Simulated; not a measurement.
Theory: DFT PBE, scalar-relativistic, plane waves, PAW. All cells share a 420 eV cutoff and Γ-centred k meshes spaced at most about 0.3 Å⁻¹ (about 0.25 or finer for metals, 2π included). No spin polarisation.

These are static total energies at zero pressure.

Task: Order these relaxed structures of ZnCd5O6 by energy, lowest first, with the energy over the lowest of them.
A. Space group Pmmm (No. 47), orthorhombic, a = 3.303 Å, b = 4.724 Å, c = 10.001 Å. Zn is surrounded by 4 O at 2.22 Å and 2 O at 2.36 Å; Cd on a site of symmetry mm2 is surrounded by 6 O at 2.36–2.44 Å; Cd on a site of symmetry mmm is surrounded by 6 O at 2.36 Å; O on a site of symmetry mm2 has 6 Cd at 2.36–2.37 Å; 4 more sites not described.
B. Space group P-4m2 (No. 115), tetragonal, a = 3.552 Å, c = 15.254 Å. Zn has 4 O at 2.03 Å; Cd on a site of symmetry 2mm has 4 O at 2.22 Å; around Cd on a second site of symmetry 2mm lie 4 O at 2.22 Å; around O on its first site lie 2 Zn at 2.03 Å and 2 Cd at 2.22 Å; 3 more sites not described.

Result: B (0 meV/atom), A (28 meV/atom). Counting O atoms around Cd and Zn (those within 1.25 times the shortest such distance or 1.15 times the sum of covalent radii, 1.27 where that leaves under three): B has Zn 4, Cd 4; A has Zn 6, Cd 6. Both come from invented guesses.

For metals, differences of a few meV/atom aren't resolved. Cells relaxed within their symmetry can be saddle points. Some candidate types were left out of the draw beforehand, so a known form may be missing.
